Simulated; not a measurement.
Three rocksalt compounds, relaxed with r2SCAN in a plane-wave code. (Simulation; spin polarisation is off.)

| compound | a (Å) |
| --- | --- |
| YAs | 5.826 |
| YSb | 6.210 |
| ScBi | 6.014 |

**Question.** What is the misfit strain of a coherent YAs film on ScBi?

**Answer.** ε∥ = (a_sub − a_film)/a_film = (6.014 − 5.826)/5.826 = +3.23 %: the film is in tension in the plane. At this size it stays coherent only while very thin.

**Question.** By Vegard's law, which share x of YSb in (YAs)₁₋ₓ(YSb)ₓ matches the substrate?

**Answer.** (1 − x) × 5.826 + x × 6.210 = 6.014 gives x = (6.014 − 5.826)/(6.210 − 5.826) = 0.490.

Run times: 12 timed runs behind this took 0.87 to 12 s of wall time each (median 2.8 s), on 2 threads of Intel Xeon 6975P-C (Granite Rapids), where recorded. Some shared hosts; development build.
